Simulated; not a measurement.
SnO under strain — electric field gradients

The cell is an entry of the Crystallography Open Database (COD), relaxed with PBE at fixed cell and then changed (z compressed by 1 %, ions relaxed).

```xyz
8
Lattice="2.5000 -2.8600 0.0000 2.5000 2.8600 0.0000 0.0000 0.0000 11.0088" Properties=species:S:1:pos:R:3 pbc="T T T"
Sn    0.0000    0.0000   -0.1446
Sn    0.0000    0.0000    5.3598
Sn    2.5000    0.0007    2.9738
Sn    2.5000   -0.0007    8.4782
O     3.7499   -1.4301    4.1668
O     1.2501    1.4301    9.6712
O     1.2501   -1.4301    4.1668
O     3.7499    1.4301    9.6712
```

Sites (sets of like atoms) are named by element and the number of their first atom in this list.

Method: Kohn–Sham DFT, PBE, plane waves and PAW, scalar-relativistic, 420 eV cutoff, Γ-centred 8×8×3 k-points, Fermi–Dirac smearing 0.02 eV.

V_zz is the principal component of the electric field gradient with the largest magnitude, η = (V_xx − V_yy)/V_zz and C_Q = eQV_zz/h. Directions are in the Cartesian axes of the cell vectors above, for the atom listed; none is given where the gradient is under 0.02 or η is above 0.95.

Problem. Give the quadrupolar parameters of the distinct sites.

Solution. 

```json
{"site": "Sn", "first atom": "1", "first shell": "4 O at 2.24 Å", "V_zz (10²¹ V/m²)": "-18.37", "η": "0.30", "direction of V_zz (x, y, z)": "0.00 0.00 1.00"}
{"site": "O", "first atom": "5", "first shell": "4 Sn at 2.24 Å", "V_zz (10²¹ V/m²)": "-5.03", "η": "0.42", "direction of V_zz (x, y, z)": "1.00 0.00 0.00"}
```

At Sn V_zz points towards the open side of its shell (within 1°).

Without spin–orbit coupling (the program notes it for Sn) the gradients can shift by some per cent, and by up to a factor of two, as the program warns. The database positions were far from equilibrium, so the relaxed structure may not be the compound's real one.

Cost: the run behind this (8 atoms in its input) took 53 s (wall time) on one thread of Intel Xeon 6975P-C (Granite Rapids), with a peak memory of 0.59 GiB. The command was `dft run input.yaml --threads 1 --pin off --max-ram 3072MiB --backend cpu --events-out ev --progress --plain --runs-dir out`. The host was shared with other jobs. The program was a development build.
